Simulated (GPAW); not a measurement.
Runs of GPAW 26.7.0 on CuO. Symmetry: P6_3mc, No. 186, hexagonal system. The conventional cell has a = 3.288 Å, b = 3.288 Å, c = 5.385 Å, α = 90.00°, β = 90.00°, γ = 120.00°. Around Cu (site symmetry 3m) lie 4 O at 2.01 to 2.02 Å. O (site symmetry 3m) is surrounded by 4 Cu at 2.01 to 2.02 Å. Measurements of this composition are mostly on another form, of space group No. 15.

```tsv
level	potentials or basis	eigensolver	pressure (GPa)	largest force (eV/Å)
SCAN	GPAW PAW data sets (gpaw-data 1.2.1), pw	-	-14.4	0.04
PW91	PAW data sets generated in the run's folder for this functional, pw	-	-8.6	0.04
LDA	the program's PAW data sets (release 1.2.1) made for this functional, pw	-	-19.5	0.03
BLYP	PAW data sets generated in the run's folder for this functional, pw	davidson	(a)	0.04
r2SCAN	GPAW PAW data sets (gpaw-data 1.2.1), pw	-	(b)	0.03
```

Alike in all rows: task band structure; no spin polarisation; cell as given; k mesh 6 × 6 × 3; cutoff (eV) 800; smearing fermi-dirac 0.05 eV; the mesh is coarse, so values aren't converged.

Question: Estimate the missing entries.

Answer: (a) -4.8; (b) -13.2.

Caveats: all runs use coarse meshes; with this Cu data set, volumes or pressures lay over 1.5 % or 2 GPa off other programs in two to four cells of ten; the run has no spin polarisation; the PAW data sets were made with another functional, which shifts forces and pressure a little (some runs).

Wall time of the runs with 4 atoms in the input: LDA band structure, 2.2 min; PW91 band structure, 2.3 min; BLYP band structure, 2.5 min; r2SCAN band structure, 6.6 min; SCAN band structure, 6.6 min. They ran on one thread of Arm Neoverse V1. Each time covers all that its run computed. The hosts were shared with other jobs, which can slow a run.
